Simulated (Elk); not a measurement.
# Doping HfN through the nuclear charge of Hf

In a virtual crystal each site holds one averaged atom with a fractional nuclear charge, a model of a random alloy or of doping without local disorder.

The cell is held:

```
cell (Å)
  0.0000 2.1113 2.1113
  2.1113 0.0000 2.1113
  2.1113 2.1113 0.0000
atom  nuclear charge  fractional position
  1  72.00  0.0000 0.0000 0.0000
  2  7.00  0.5000 0.5000 0.5000
```

The cell is a prototype at a set volume, not relaxed; it needn't be the stable phase.

All numbers are PBE results (scalar-relativistic) from Elk 11.2.3 (with local patches), with a Γ-centred 12×12×12 k mesh, Fermi–Dirac smearing of 0.054 eV, R·Kmax = 7.5, lmax = 8, sphere radii Hf 1.90, N 1.90 bohr, no spin polarisation. Methods: all-electron APW+lo with Dirac cores.

Spin–orbit coupling is left out of the bands (the Dirac cores keep it), which matters for the heavy atoms. Elk's basis wasn't converged run by run.

Atom 1 changes charge, and the electrons follow. A fractional atom takes the basis of the next heavier element. The N 1s level counts as depth below the Fermi level (valence top where gapped). N(EF) comes from the interpolated density of states, gaps from the mesh and a band path.

| charges | gap (eV) | N(EF), interpolated DOS (states/eV/atom) | sphere electrons − Z, atom 1 | interstitial electrons | N 1s (eV) |
| --- | --- | --- | --- | --- | --- |
| 71.50 (Lu–Hf) | 0.00 | 0.16 | -3.758 | 3.497 | 376.68 |
| 72.00 (Hf) | 0.00 | 0.25 | -3.889 | ? | ? |
| 72.10 (Hf–Ta) | 0.00 | 0.26 | -3.915 | 3.654 | 377.69 |
| 72.50 (Hf–Ta) | 0.00 | 0.33 | -4.009 | 3.754 | 378.07 |
| 73.00 (Ta) | 0.00 | 0.32 | -4.108 | 3.865 | 378.45 |

**Question.** What belongs in the row "72.00 (Hf)", column "interstitial electrons"?

**Answer.** 3.628.

**Question.** What belongs in the row "72.00 (Hf)", column "N 1s (eV)"?

**Answer.** 377.47.

**Question.** One more run of the series gave gap (eV) = 0.00, N(EF), interpolated DOS (states/eV/atom) = 0.21, sphere electrons − Z, atom 1 = -3.824, interstitial electrons = 3.561, N 1s (eV) = 377.09. Which charges did it have?

**Answer.** 71.75 (Lu–Hf). This is the case that was computed; others weren't tested.

**Question.** Test the rigid-band picture on the row 72.10 (Hf–Ta).

**Answer.** It adds 0.10 electrons a cell. With a mean N(EF) of 0.51 states/eV a cell, rigid bands would move the Fermi level by +0.20 eV. The N 1s level deepens by +0.22 eV. The two needn't agree, since the added charge also shifts the potential at the watched atom.

Time and hardware: 6 timed runs behind this (inputs of 2 atoms) needed 22 to 24 s of wall time each (median 22 s), on one thread of Intel Xeon 6975P-C (Granite Rapids). Launch command: `OMP_NUM_THREADS=1 elk`. The hosts were shared with other jobs.
